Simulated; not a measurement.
Charge transition levels of Cu started on a Mg site in zincblende MgS

Supercell of 64 atoms (a = 11.303 Å, b = 11.303 Å, c = 11.303 Å, α = 90.00°, β = 90.00°, γ = 90.00°), the single k point (¼, ¼, ¼) without its symmetry partners, the program with PAW and plane waves, without spin–orbit coupling. Each charge state was relaxed with PBEsol; where several starts ran, each row takes the lowest. The valence top and gap of the host come from its small cell on a dense mesh, with the band extrema sought between the mesh points, lined up by the mean potential. Energies hold the monopole and alignment terms (assumed dielectric constant 8) and put the Fermi level at the host's valence top.

PBEsol (host gap 3.32 eV):

| charge | energy less that of q = +1 (eV) | moment (μB) | nearest atoms to the placed atom or the middle of the vacant sites (Å) |
| --- | --- | --- | --- |
| +1 | 0.000 | 2.0 | S 2.26, S 2.29, S 2.29, S 2.29 |
| 0 | 0.243 | 1.0 | S 2.30, S 2.31, S 2.31, S 2.31 |
| −1 | 1.418 | 0 (no spin) | S 2.33, S 2.33, S 2.33, S 2.33 |

(1) Where do the PBEsol transition levels lie? A level (q/q′) is [E(q′) − E(q)]/(q − q′).

A level within a few tenths of an eV of an edge may be shallow, or near the edge only because that functional's gap is too small. A cell of this size at one k point can't place a shallow carrier.

Results:

(1) Among the charges computed, from the valence top: (+1/0) at 0.24 eV; (0/−1) at 1.18 eV.

Copper on the Mg site acts as a deep acceptor: the (0/−1) level lies in the lower half of the gap, at 1.18 eV, too far from the valence band for appreciable hole release at room temperature. Copper brings one valence electron fewer than magnesium, so the neutral centre is formally Cu(II), d⁹, in keeping with its moment of 1.0 μB. The added electron fills the remaining hole and gives formally Cu(I), d¹⁰, for which a closed shell is expected on chemical grounds, though the calculation doesn't test it.

The listed Cu–S distances lengthen with each added electron, which suggests filling of antibonding t₂ states of mixed Cu 3d and S 3p character. The moment of 2.0 μB in the positive state fits two parallel holes in such states, but doesn't distinguish Cu(III) from Cu(II) with a hole on sulfur. Whether (+1/0) is a genuine deep donor level remains open. Nor do the levels show whether copper prefers this site to an interstitial one, where it would typically act as a donor and compensate the acceptors.

Wall-clock times: PBEsol single point (6 runs), 1.5 to 65 s each on 2 to 8 threads, plus one NVIDIA GB300 GPU for 3 of the runs; PBEsol relaxation (3 runs, 64 atoms), 4.1 to 6.9 s each on one NVIDIA GB200 GPU, with 8 threads. They ran on 2 to 8 threads of Arm Neoverse V2 (where recorded), plus one NVIDIA GB200 or GB300 GPU for 6 of the runs. Launch command of the longest: `dft run in.yaml --threads 7 --pin off --max-ram 13300MiB --runs-dir r --events-out ev --progress --plain`. The times give a sense of scale, and aren't a controlled comparison. Some machines were shared, and the program was a development build.
